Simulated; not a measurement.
# Energy, volume and coordination in Ca3TlRh

The calculation used DFT PBE, scalar-relativistic, plane waves, PAW. Settings: cutoff 420 eV, Γ-centred meshes spaced at most about 0.3 Å⁻¹, and about 0.25 Å⁻¹ or finer for metals (2π included), Gaussian smearing. No spin polarisation.

These are static total energies at zero pressure. Rows are sorted by volume; energies count from the lowest form computed. Coordination counts all near atoms (those within 1.25 times the shortest distance at each site; a plus sign parts nearer from farther groups; a slash parts the counts of unlike sites).

| row | form | source | atoms | coordination | V (Å³/atom) | gap on mesh (eV) | ΔE (meV/atom) |
| --- | --- | --- | --- | --- | --- | --- | --- |
| 1 | P-1 | invented | 5 | Ca 4/2+4, Tl 10, Rh 6 | 29.4 | 0 | 108 |
| 2 | P6_3/m | invented | 10 | Ca 2+7, Tl 9, Rh 2+6 | 29.7 | 0 | 0 |
| 3 | P4mm | invented | 5 | Ca 2+6/12+4, Tl 1, Rh 5 | 30.3 | 0 | 150 |
| 4 | P6_3/mmc | invented | 10 | Ca 2, Tl 6+6, Rh 8 | 30.3 | 0 | ? |
| 5 | I4mm | invented | 5 | Ca 1/2, Tl 1, Rh 6 | 31.5 | 0 | 111 |
| 6 | antiperovskite type, Pm-3m | invented | 5 | Ca 2, Tl 12+8, Rh 6 | 32.9 | 0 | 95 |

The cell of row 4:

```xyz
10
Lattice="7.8545 0.0000 0.0000 -3.9272 6.8022 0.0000 0.0000 0.0000 5.6685" Properties=species:S:1:pos:R:3 pbc="T T T"
Ca    3.9272    4.3967    4.2514
Ca    2.0832    1.2027    4.2514
Ca    5.7713    1.2027    4.2514
Ca    0.0000    2.4055    1.4171
Ca    1.8440    5.5994    1.4171
Ca   -1.8440    5.5994    1.4171
Tl    3.9272    2.2674    1.4171
Tl    0.0000    4.5348    4.2514
Rh    0.0000    0.0000    0.0000
Rh    0.0000    0.0000    2.8342
```

Problem. How far above the lowest form does the open row lie?

Solution. 33 meV/atom, which puts it above row 2 and below row 6. Counting all near atoms, row 4 has Ca 2, Tl 6+6, Rh 8 and the lowest form (row 2) has Ca 2+7, Tl 9, Rh 2+6.

An observed structure of this formula, if there is one, may be missing.

Spin–orbit coupling, which can matter for Tl, is left out. Cells relaxed within their symmetry can be saddle points. Some structure types and database cells were kept out of the candidates from the start, so a known form may be missing.
